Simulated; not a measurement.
# BeI2: a single-point run

The task is a single-point run on BeI2. The structure is shown as the input types it. The cell is built on a prototype (fluorite) and needn't be the phase found in nature.

Program: an electronic-structure code. Level of theory: density functional or hybrid calculation with the settings of its input, plane waves (as first typed). These are calculated values, not measurements.

8 further runs of the same task are left out: 8 that didn't finish.

### 1 The structure to begin with

Symmetry: Fm-3m, No. 225, cubic system. Conventional cell: a = 7.207 Å, b = 7.207 Å, c = 7.207 Å, α = 90.00°, β = 90.00°, γ = 90.00°. Be (site symmetry m-3m) is surrounded by 8 I at 3.12 Å. I (site symmetry -43m) has 4 Be at 3.12 Å as nearest neighbours.

As a file:

```
Be I
1.0
     0.00000    3.60355    3.60355
     3.60355    0.00000    3.60355
     3.60355    3.60355    0.00000
Be I
1 2
Direct
  0.00000 0.00000 0.00000
  0.25000 0.25000 0.25000
  0.75000 0.75000 0.75000
```

### 2 The run

input.yaml reads:

```yaml
crystal:
  lattice:
    - [0.0, 3.6035510872, 3.6035510872]
    - [3.6035510872, 0.0, 3.6035510872]
    - [3.6035510872, 3.6035510872, 0.0]
  atoms:
    - { symbol: Be, position: [0.0, 0.0, 0.0] }
    - { symbol: I, position: [0.25, 0.25, 0.25] }
    - { symbol: I, position: [0.75, 0.75, 0.75] }
kpoints:
  mp_grid: { grid: [4, 4, 4] }
hamiltonian:
  xc: pbesol
scf:
  occupations: { method: gaussian, width: 1.5 }
  n_extra_bands: 4
output:
  forces: true
  stress: true
  eigenvalues: true
```

Command:

```sh
$ dft run input.yaml --threads 4 --pin off --max-ram 3686MiB --backend cpu --events-out ev --progress --plain --runs-dir out
```

Q: Will this input give a usable result? If not, why, and what should change?

This run ends as converged. That alone doesn't make the input a sound one.

The suspect setting: scf.occupations.method is gaussian; scf.occupations.width is 1.5. A smearing this wide moves electrons out of filled levels into empty ones.

To check: set scf.occupations.method to fermi_dirac and scf.occupations.width to 0.02.

Run times: of two timed runs behind this (inputs of 3 atoms), the shorter took 0.66 s of wall time and the longer 0.69 s, on 4 threads (processor not recorded). For example: PBEsol single point, 0.66 s. The program was a development build.
